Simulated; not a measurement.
Level of theory: DFT PBE, scalar-relativistic, plane waves, PAW. All cells share a 420 eV cutoff and Γ-centred k meshes spaced at most about 0.3 Å⁻¹ (about 0.25 or finer for metals, 2π included). No spin polarisation.

Each guess is relaxed in cell and atoms at zero pressure, on a coarse mesh first where it starts far from rest and then on a converged one. The steps can't lower the symmetry of the start, but it can rise. Energies are static (0 K, no zero-point motion).

Two unrelaxed guesses for Ge₂F₃:

Guess 1.

```xyz
5
Lattice="4.5707 0.0000 0.0000 -2.2853 3.9583 0.0000 0.0000 0.0000 4.2184" Properties=species:S:1:pos:R:3 pbc="T T T"
Ge    0.0000    0.0000    3.2243
Ge    0.0000    0.0000    0.9941
F     2.2853    0.0000    0.0000
F    -1.1427    1.9791    0.0000
F     1.1427    1.9791    0.0000
```

Guess 2.

```xyz
5
Lattice="4.2757 0.0000 0.0000 0.0000 4.2757 0.0000 0.0000 0.0000 4.2757" Properties=species:S:1:pos:R:3 pbc="T T T"
Ge    0.0000    0.0000    0.0000
Ge    2.1379    2.1379    2.1379
F     0.0000    2.1379    2.1379
F     2.1379    0.0000    2.1379
F     2.1379    2.1379    0.0000
```

Question: Which guess leads to the lower structure, and by how much?

Answer: Guess 2 ends lower, by 0.59 eV/atom. Guess 1: P6/mmm at 15.3 Å³/atom → P6/mmm at 20.4 Å³/atom; Guess 2: Pm-3m at 15.6 Å³/atom → Pm-3m at 17.1 Å³/atom. Counting F atoms around Ge (those within 1.25 times the shortest such distance or 1.15 times the sum of covalent radii, 1.27 where that leaves under three; the shortest distance is added where it exceeds 1.18 times the sum of covalent radii; a slash parts the counts of unlike sites), the end of guess 1 has Ge 6 from 2.6 Å and the end of guess 2 has Ge 6 from 2.2 Å/12 from 3.1 Å. The end of guess 1 holds Ge–Ge pairs (shortest 2.31 Å); in the end of guess 2 the shortest Ge–Ge distance is 3.81 Å. End of guess 1. Conventional cell: a = 4.647 Å, c = 5.442 Å. Ge is surrounded by 1 Ge at 2.31 Å and 6 F at 2.59 Å; around F lie 4 F at 2.32 Å and 4 Ge at 2.59 Å (long against covalent radii, as for large ions). End of guess 2. Conventional cell: a = 4.404 Å. Around Ge on its first site lie 12 F at 3.11 Å (long against covalent radii, as for large ions); Ge on its second site has 6 F at 2.20 Å; F is surrounded by 2 Ge at 2.20 Å, 4 Ge at 3.11 Å and 8 F at 3.11 Å.

Ends held by symmetry can be saddle points. Neither end is the lowest form computed: that has space group P4mm (No. 99) and lies 0.36 eV/atom below the better end. Weakly bound directions are ill-defined at this level, which has no dispersion term (P6/mmm), and this can change margins and order among such cells. In Pm-3m, P6/mmm an odd number of electrons in the primitive cell allows no gap without spin; a larger cell or a magnetic state could open one. Ge stands nearly free of neighbours here, and without spin polarisation the energy of such atoms comes out too high. A magnetic state wasn't ruled out in cells without spin, among them Pm-3m, P6/mmm. Some structure types and database cells were kept out of the candidates from the start, so a known form may be missing.
